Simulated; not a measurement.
Pressure against volume in Y2Al3Si2

It was reached by relaxing an invented guess, and it needn't be the stable form of this composition.

Level of theory: DFT PBE, scalar-relativistic, plane waves, PAW. Settings of the last relaxation (7-atom cell): 420 eV, 8×8×4 k points, Gaussian smearing of 0.10 eV, no spin polarisation.

```
Y Al Si
1.0
     3.98067    0.00000    0.00000
     0.00000    3.98067    0.00000
     0.00000    0.00000    8.64818
Y Al Si
2 3 2
Direct
  0.00000 0.00000 0.79304
  0.00000 0.00000 0.20696
  0.00000 0.50000 0.50000
  0.50000 0.00000 0.50000
  0.50000 0.50000 0.00000
  0.50000 0.50000 0.70054
  0.50000 0.50000 0.29946
```

The cell was set to several volumes, with shape and atoms relaxed at each where symmetry leaves them free. Pressure is positive in compression, and energies count from the lowest row. No row has a gap on its mesh.

| row | V (Å³/atom) | P (GPa) | ΔE (meV/atom) |
| --- | --- | --- | --- |
| 1 | 17.227 | 13.06 | 85.3 |
| 2 | 17.815 | 8.94 | 45.3 |
| 3 | 18.402 | ? | ? |
| 4 | 18.989 | 2.55 | 4.6 |
| 5 | 19.577 | 0.00 | 0.0 |
| 6 | 20.164 | -2.17 | 4.1 |
| 7 | 20.751 | -4.01 | 15.6 |
| 8 | 21.534 | -5.98 | 40.2 |

Problem. Find B = −V·ΔP/ΔV from rows 4 and 6 and from rows 1 and 2, and from the two its slope B′ and its value B0 at zero pressure.

Solution. Rows 4 and 6 give −(18.989 + 20.164)/2 × (-2.17 − (2.55))/(20.164 − 18.989) = 78.6 GPa at a mean pressure of 0.19 GPa. Rows 1 and 2 give −(17.227 + 17.815)/2 × (8.94 − (13.06))/(17.815 − 17.227) = 122.8 GPa at a mean pressure of 11.00 GPa. So B′ = (122.8 − 78.6)/(11.00 − (0.19)) = 4.09 and B0 = 78.6 − 4.09 × (0.19) = 77.8 GPa. A third-order Birch–Murnaghan fit to all the energies gives B0 = 77.6 GPa and B′ = 4.2.

Problem. Estimate the pressure and energy of row 3.

Solution. From row 5, V0 = 19.577 × (1 + (0.00)/77.8) = 19.577 Å³/atom. Murnaghan's form P = (B0/B′)·[(V0/V)^B′ − 1] gives (77.8/4.09) × [(19.577/18.402)^4.09 − 1] = 5.48 GPa; the computed pressure is 5.48 GPa, so the estimate is off by 0.00 GPa. The work of compression from row 4, with the mean of the two pressures, gives ΔE = 4.6 + (5.48 + 2.55)/2 × (18.989 − 18.402)/160.2 × 1000 = 19.3 meV/atom (1 eV/Å³ = 160.2 GPa); the computed value is 19.2 meV/atom.

The cell is a metal run without spin; a magnetic state may lie lower. All volumes keep the k mesh of the relaxed cell. A later test with randomly moved atoms came back to the same energy, though modes that don't fit the test's cell weren't probed.

Wall time of the runs with 7 atoms in the input, where recorded: PBE cell relaxation (2 runs), 18 to 49 s each; PBE fixed-volume relaxation (7 runs), 38 to 53 s each. They ran on one thread of Intel Xeon at 2.7 GHz. Launch command: `dft run input.yaml --threads 1 --pin off --max-ram 2560MiB --backend cpu --events-out ev --progress --plain --runs-dir out`. This isn't a like-for-like benchmark. The hosts were shared, and the program was a development build.
